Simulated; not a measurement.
## Levels of theory for Al4Sb3P (ordering on wurtzite)

All numbers come from a PAW code. The calculation is non-magnetic, and the structure need not be a phase that has been made.

Al4Sb3P as one 8-atom ordering (Pm) on the wurtzite lattice, relaxed with r2SCAN. P has 4 Al at 2.41–2.48 Å; Sb has 4 Al at 2.65–2.71 Å; Sb has 4 Al at 2.63–2.69 Å; Sb has 4 Al at 2.62–2.66 Å; Al has 1 P at 2.41 Å and 3 Sb at 2.64 Å; Al has 4 Sb at 2.62–2.65 Å; Al has 2 P at 2.48 Å and 2 Sb at 2.69–2.71 Å; Al has 1 P at 2.41 Å and 3 Sb at 2.66 Å.

Space group Pm (No. 6). a = 6.963 Å, b = 4.229 Å, c = 7.328 Å, α = 90.00°, β = 90.03°, γ = 90.00°

| atom | site | symmetry | x | y | z |
| --- | --- | --- | --- | --- | --- |
| P | 1a | m | 0.9964 | 0.0000 | 0.3309 |
| Sb | 1b | m | 0.0022 | 0.5000 | 0.8353 |
| Sb | 1b | m | 0.4989 | 0.5000 | 0.1761 |
| Sb | 1a | m | 0.5049 | 0.0000 | 0.6583 |
| Al | 1a | m | 0.3422 | 0.0000 | 0.3335 |
| Al | 1b | m | 0.3833 | 0.5000 | 0.8347 |
| Al | 1b | m | 0.8853 | 0.5000 | 0.1879 |
| Al | 1a | m | 0.8868 | 0.0000 | 0.6433 |

Gaps on the r2SCAN cell, each the least over its mesh and the special points:
```csv
level,k mesh,gap (eV),kind,edges,least direct gap (eV),rough cost
PBE,4×6×4,0.45,direct,Γ,0.45,60 core-seconds
PBE+SOC,4×6×4,0.32,direct,Γ,0.32,5 core-minutes
r2SCAN,4×6×4,0.80,direct,Γ,0.80,70 core-seconds
HSE06,2×4×2,1.05,direct,Γ,1.05,5 core-minutes
PBE0,2×4×2,1.71,direct,Γ,1.71,6 core-minutes
```
PBE, PBE+SOC: smearing of 0.02 eV; the others have fixed occupations.
Wave cutoffs: 420 eV, 500 eV (r2SCAN).
Costs come from shared machines and give only the order; PBE's includes the band path. The runs had 4 threads of Arm Neoverse V2, on a shared host.

HSE06 gives a direct gap of 1.05 eV at Γ. Spin-orbit coupling changes the PBE gap by -0.124 eV, to 0.32 eV.

r2SCAN covers 58 % of the step from PBE to HSE06, while HSE06 needs about 4 times r2SCAN's rough cost (on a coarser mesh). Spin-orbit coupling moves the least or the direct gap by up to 0.12 eV, so it has to be included where a tenth of an eV counts. Among these functionals the gap stays direct.

Only the levels marked +SOC include spin-orbit coupling.
